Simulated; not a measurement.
Free-standing sheet of ZnO (a trial structure of the honeycomb type), relaxed with PBE+D3(BJ):

```
CELL_PARAMETERS angstrom
3.27074 0.00000 0.00000
-1.63537 2.83254 0.00000
0.00000 0.00000 28.00000
ATOMIC_POSITIONS crystal
Zn 0.33333 0.66667 0.50000
O 0.66667 0.33333 0.50000
```

Theory: DFT PBE+D3(BJ), scalar-relativistic, plane waves, PAW. Cutoff 420 eV; k points 9×9×1 on the computed 2-atom cell (Γ-centred); Gaussian smearing, width 0.02 eV; no spin polarisation. The sheet is isolated along c (Coulomb cut-off).

```yaml
Band_gap_on_the_sampled_k_points: 1.66 eV
Least_direct_gap: 1.66 eV (the gap is direct)
Ionisation_potential_from_the_Kohn-Sham_band_edge: 5.16 eV
Electron_affinity_from_the_Kohn-Sham_band_edge: 3.51 eV
```

Q: What does r2SCAN give at the same atoms (9×9×1 mesh, 500 eV)?

A: Band gap on the sampled k points 2.06 eV; least direct gap 2.06 eV (the gap is direct); ionisation potential from the Kohn-Sham band edge 5.31 eV; electron affinity from the Kohn-Sham band edge 3.26 eV.

Q: What does HSE06+D3(BJ) give at the same atoms (9×9×1 mesh, 420 eV)?

A: Band gap on the sampled k points 3.30 eV; least direct gap 3.30 eV (the gap is direct); ionisation potential from the Kohn-Sham band edge 6.10 eV; electron affinity from the Kohn-Sham band edge 2.80 eV.

Wall time of the runs with 2 atoms in the input: r2SCAN single point, 20 s; PBE+D3(BJ) single point, 54 s; HSE06+D3(BJ) single point, 6.4 min. They ran on one thread (processor not recorded). This isn't a like-for-like benchmark. The program was a development build.
